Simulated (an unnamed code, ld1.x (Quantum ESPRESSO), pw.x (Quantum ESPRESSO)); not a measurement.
## Equation-of-state test of one PAW potential (antimony)

antimony, PAW, made with ld1.x (Quantum ESPRESSO) 7.5 (PBE, scalar-relativistic). Core [Kr] 4d10, reference 5s2 5p3. Waves: 5s (bound): rcut 1.80, rcutus 2.05 bohr; 5s channel at 0.05 Ry: rcut 1.80, rcutus 2.05 bohr; 5p (bound): rcut 2.20, rcutus 2.90 bohr; 5p channel at 3.2 Ry: rcut 2.20, rcutus 2.90 bohr; 5d channel at 0.3 Ry: rcut 2.45, rcutus 2.80 bohr. Local part: all-electron potential smoothed inside 1.70 bohr (lloc = -1). Core correction: Bessel-smoothed model core inside 2.00 bohr. Augmentation charge: PSQ, inside the norm-conserving radii.

Crystal test: fcc Sb in pw.x 7.5, no spin, 12³ k-points, Fermi–Dirac smearing 0.01 Ry, cutoffs 40/320 Ry. The lattice is a test structure that the element need not adopt, and mesh and smearing are coarse.

pw.x input:

```
&control
  calculation='scf', prefix='x', pseudo_dir='./', outdir='./tmp', tstress=.true., disk_io='low'
/
&system
  ibrav=0, nat=1, ntyp=1, ecutwfc=40, ecutrho=320, nbnd=9,
  occupations='smearing', smearing='fd', degauss=0.01
/
&electrons
  conv_thr=1e-09, mixing_beta=0.4, electron_maxstep=70
/
ATOMIC_SPECIES
Sb 1.0 Sb.UPF
CELL_PARAMETERS angstrom
  0.00000000 2.39849443 2.39849443
  2.39849443 0.00000000 2.39849443
  2.39849443 2.39849443 0.00000000
ATOMIC_POSITIONS crystal
Sb 0.0000 0.0000 0.0000
K_POINTS automatic
12 12 12 0 0 0
```

```bash
pw.x < Sb.scf.in > Sb.scf.out
```

Q: How does the run end?

A: Failed: no self-consistency to 1e-9 Ry within 70 iterations. Atomic configuration tests: test run stopped at test 4 of 7 (negative rho). The log shows:

```
     number of Kohn-Sham states=            9
     kinetic-energy cutoff     =      40.0000  Ry
     charge density cutoff     =     320.0000  Ry
     scf convergence threshold =      1.0E-09
     Exchange-correlation= SLA  PW   PBX  PBC
     number of k points=    72  Fermi-Dirac smearing, width (Ry)=  0.0100
     iteration #  1     ecut=    40.00 Ry     beta= 0.40
     total energy              =    -347.57778554 Ry
     estimated scf accuracy    <       0.30188193 Ry
     iteration #  2     ecut=    40.00 Ry     beta= 0.40
     negative rho (up, down):  3.755E-02 0.000E+00
     total energy              =    -392.04955191 Ry
     estimated scf accuracy    <   30171.64742960 Ry
     iteration #  3     ecut=    40.00 Ry     beta= 0.40
     negative rho (up, down):  1.486E+00 0.000E+00
     total energy              =    -428.68754879 Ry
     estimated scf accuracy    <   30097.82593506 Ry
     iteration #  4     ecut=    40.00 Ry     beta= 0.40
     negative rho (up, down):  7.502E+00 0.000E+00
     total energy              =    -679.45605354 Ry
     estimated scf accuracy    <   29747.69219423 Ry
     [... 62 iterations left out ...]
     iteration # 67     ecut=    40.00 Ry     beta= 0.40
     negative rho (up, down):  1.700E+02 0.000E+00
     total energy              =   -1521.41683477 Ry
     estimated scf accuracy    <      20.61868282 Ry
     iteration # 68     ecut=    40.00 Ry     beta= 0.40
     negative rho (up, down):  1.709E+02 0.000E+00
     total energy              =   -1521.66079251 Ry
     estimated scf accuracy    <       0.04467065 Ry
     iteration # 69     ecut=    40.00 Ry     beta= 0.40
     negative rho (up, down):  1.689E+02 0.000E+00
     total energy              =   -1522.49919950 Ry
     estimated scf accuracy    <       4.26186445 Ry
     iteration # 70     ecut=    40.00 Ry     beta= 0.40
     negative rho (up, down):  1.687E+02 0.000E+00
     total energy              =   -1522.43567487 Ry
     estimated scf accuracy    <       1.25791794 Ry
     convergence NOT achieved after  70 iterations: stopping
```
